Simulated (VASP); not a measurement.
A run of VASP 6.6.1 is set up as follows.

The input INCAR:

```
SYSTEM = BP
  PREC = Accurate
  ENCUT = 520
  EDIFF = 1E-6
  ISMEAR = 0
  SIGMA = 0.1
  LREAL = .False.
  LASPH = .True.
  NELM = 60
  ALGO = Normal
  ISIF = 2
  LWAVE = .False.
  LCHARG = .False.
  LDIPOL = .True.
  IDIPOL = 3
  DIPOL = 0.5 0.5 0.500
  NBANDS = 11
```

File KPOINTS:

```
Automatic mesh
0
Gamma
  9 9 1
  0 0 0
```

POSCAR

```
BP
1.0
    3.1793432171      0.0000000000      0.0000000000
   -1.5896716086      2.7533919934      0.0000000000
    0.0000000000      0.0000000000     28.0000000000
B P
1 1
Direct
    0.3333333333      0.6666666667      0.4999979402
    0.6666666667      0.3333333333      0.5000020598
```

Potentials or basis: VASP PAW LDA potentials, release 64 (B, P).

Launch:

```sh
$ cat potpaw_LDA.64/B/POTCAR potpaw_LDA.64/P/POTCAR > POTCAR
$ mpirun -np 1 vasp_std > vasp.out
```

Question: What does it give for the band gap on the k mesh?

Answer: 0.81 eV, direct.

The LDA single point behind this (2 atoms in its input) needed 24 s of wall time on one MPI rank of Intel Xeon Platinum 8488C (Sapphire Rapids). The host was shared, so the time is rough.
